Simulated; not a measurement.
Method: DFT PBE, scalar-relativistic, plane waves, PAW. All cells share a 420 eV cutoff and Γ-centred k meshes spaced at most about 0.3 Å⁻¹ (2π included). No spin polarisation.

Temperature and zero-point effects are left out.

Question: Order these relaxed structures of Mg2GeN2 by energy, lowest first, with the energy over the lowest of them.
A.

```
Mg Ge N
1.0
     1.56587    0.90406    7.64457
    -1.56587    0.90406    7.64457
     0.00000   -1.80811    7.64457
Mg Ge N
2 1 2
Cartesian
  0.0000 0.0000 14.3929
  0.0000 0.0000 4.6278
  0.0000 0.0000 9.4254
  0.0000 0.0000 21.0344
  0.0000 0.0000 18.0178
```

B.

```
Mg Ge N
1.0
    -1.50378    2.15703    4.58373
     1.50378   -2.15703    4.58373
     1.50378    2.15703   -4.58373
Mg Ge N
2 1 2
Cartesian
  0.0000 0.0000 6.1449
  0.0000 0.0000 3.0226
  0.0000 0.0000 0.0000
  1.5038 0.0000 1.4012
  0.0000 2.1570 3.1825
```

Answer: A (0 meV/atom), B (193 meV/atom). Forms: A R3m; B Immm. Counting N atoms around Ge and Mg (those within 1.25 times the shortest such distance or 1.15 times the sum of covalent radii, 1.27 where that leaves under three; a plus sign parts nearer from farther groups; a slash parts the counts of unlike sites): A has Mg 3/3+3, Ge 3; B has Mg 4, Ge 4. Both come from invented guesses.

Cells relaxed within their symmetry can be saddle points. Some candidate types were left out of the draw beforehand, so a known form may be missing.
